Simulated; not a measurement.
# A free layer of EuF2

The task here is to estimate one member of a computed series from the others.

Method: DFT PBE+U+D3(BJ), scalar-relativistic, plane waves, PAW.

3 further runs of the same task are left out: 3 set aside as unsound or not needed.

**The starting structure**

The structure is trigonal, space group P-3m1 (No. 164). The conventional cell has a = 3.913 Å, b = 3.913 Å, c = 32.000 Å, α = 90.00°, β = 90.00°, γ = 120.00°. Eu (site symmetry -3m) has 6 F at 2.47 Å as nearest neighbours. F (site symmetry 3m) is surrounded by 3 Eu at 2.47 Å.

As a file:

```cif
data_structure
_symmetry_space_group_name_H-M 'P 1'
_symmetry_Int_Tables_number 1
_cell_length_a 3.9132
_cell_length_b 3.9132
_cell_length_c 32.0000
_cell_angle_alpha 90.000
_cell_angle_beta 90.000
_cell_angle_gamma 120.000
_cell_volume 424.38
loop_
_atom_site_label
_atom_site_type_symbol
_atom_site_fract_x
_atom_site_fract_y
_atom_site_fract_z
_atom_site_occupancy
Eu1 Eu 0.00000 0.00000 0.50000 1
F1 F 0.33333 0.66667 0.53095 1
F2 F 0.66667 0.33333 0.46905 1
```

This is the layer as relaxed in an earlier run (-10388.5122 eV a cell), gap on the mesh 2.67 eV, ionisation potential 4.70 eV, electron affinity 2.03 eV.

The first run:

Input file input.yaml:

```yaml
crystal:
  lattice:
    - [3.9914922104, 0.0, 0.0]
    - [-1.9957461052, 3.4567336533, 0.0]
    - [0.0, 0.0, 32.0]
  atoms:
    - { symbol: Eu, position: [0.0, 0.0, 0.5], spin: 7.42 }
    - { symbol: F, position: [0.3333333333, 0.6666666667, 0.5309454761] }
    - { symbol: F, position: [0.6666666667, 0.3333333333, 0.4690545239] }
  periodic: [true, true, false]
basis:
  ecutwfc: 420
kpoints:
  mp_grid: { grid: [9, 9, 1] }
  band_path:
    path:
      - [0, 0, 0]
      - [0.5, 0, 0]
      - [0.3333333333333, 0.3333333333333, 0]
      - [0, 0, 0]
    npoints: 8
hamiltonian:
  xc: pbe
  dispersion: d3bj
  hubbard: { sites: [{ species: Eu, l: f, u_eff: 6.0 }] }
scf:
  occupations: { method: gaussian, width: 0.02 }
  lower_state_search: "off"
output:
  forces: true
  stress: true
  eigenvalues: true
  populations: true
  write_density: true
  write_potential: true
  elf: true
  volumetric_format: npy
magnetization:
  spin_polarized: true
relax:
  adjacent_minimum: "off"
  f_tol: 0.01
  max_steps: 40
```

Launch:

```bash
$ dft run input.yaml --threads 4 --pin off --max-ram 10240MiB --backend cpu --events-out ev --progress --plain --runs-dir out
```

Steps of the session up to this table: Biaxial strain: +2 %; -2 % Biaxial strain; +4 % Biaxial strain; -4 % Biaxial strain; Biaxial strain: +7 %.

One table of the session follows, with a row left open; its other results are not shown here.

```
strain (%)  energy (meV/cell)  thickness (Å)
        -4               71.7          2.169
        -2                  ?              ?
         0                0.0          1.981
        +2               16.2          1.890
        +4               63.9          1.801
        +7              189.7          1.674
```

Q: Estimate the row for strain (%) = -2 from the others.

Worked estimate for «energy (meV/cell)». A straight line through the neighbours (-4, 71.7) and (0, 0.0) gives 71.7 + (0.0 − 71.7) × (-2 + 4) / (0 + 4) = 35.9; a parabola fitted to 3 rows on both sides gives 18.5.

As computed: energy (meV/cell): 17.7; thickness (Å): 2.074. In «energy (meV/cell)» the line misses by +18.2 and the parabola by +0.8.

Limits of these values: Other magnetic orders or occupations could lie lower; they were not searched in full. Spin-orbit coupling is left out, which matters for the bands of Eu. Warnings in the runs' records: xc potential rough in thin density, stress scf threshold loose.

Wall time of the runs with 3 atoms in the input, where recorded: PBE+U+D3(BJ) cell relaxation, 14 s; PBE+U+D3(BJ) single point, 27 s; PBE+U+D3(BJ) relaxation (5 runs), 27 to 28 s each. They ran on 4 threads of Arm Neoverse V2. Each time covers all that its run computed. The hosts were shared with other jobs. The program was a development build.
